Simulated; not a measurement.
ZnP:

```
CELL_PARAMETERS angstrom
3.41939 0.00000 0.00000
0.00000 3.41939 0.00000
0.00000 0.00000 3.41939
ATOMIC_POSITIONS crystal
Zn 0.00000 0.00000 0.00000
P 0.50000 0.50000 0.50000
```

The cell was built by a generator and needn't be a form met in nature.

Base run:

```yaml
Program: an electronic-structure code
Functional: BLYP
Potentials_or_basis: built-in PAW
Cutoff: 420 eV
Density_cutoff: 1680 eV
k_mesh: 8 × 8 × 8
Occupations: fermi-dirac, width 0.05 eV
Spin: no spin polarisation
```

Its results: band gap on the k mesh none (metal or under the smearing width); pressure -6.6 GPa.

Problem. After a change of settings the same cell gave: band gap on the k mesh none (metal or under the smearing width); pressure -16.2 GPa. Which change was it?
A. functional from BLYP to LDA
B. functional from BLYP to PBEsol
C. functional from BLYP to revPBE
D. functional from BLYP to PBE

Solution. A.

LDA binds more tightly than BLYP, so the same cell stands under less pressure.

Caveats: the PAW data sets come from PBE, with cores solved anew for the run's functional, which leaves a small shift of forces and pressure; the potentials were made for another functional, which shifts forces and pressure (some runs).

Not every run made on this cell is shown here.

Run times: 7 timed runs behind this (inputs of 2 atoms) took 1.2 to 3.4 s of wall time each (median 1.4 s), on 2 threads of Arm Neoverse V2. Of these: PBE band structure, 1.2 s; PBEsol band structure, 1.3 s; BLYP band structure, 1.4 s; revPBE band structure, 1.6 s; LDA band structure, 1.7 s. Each time covers all that its run computed. The hosts were shared, so the times are rough. The program was a development build.
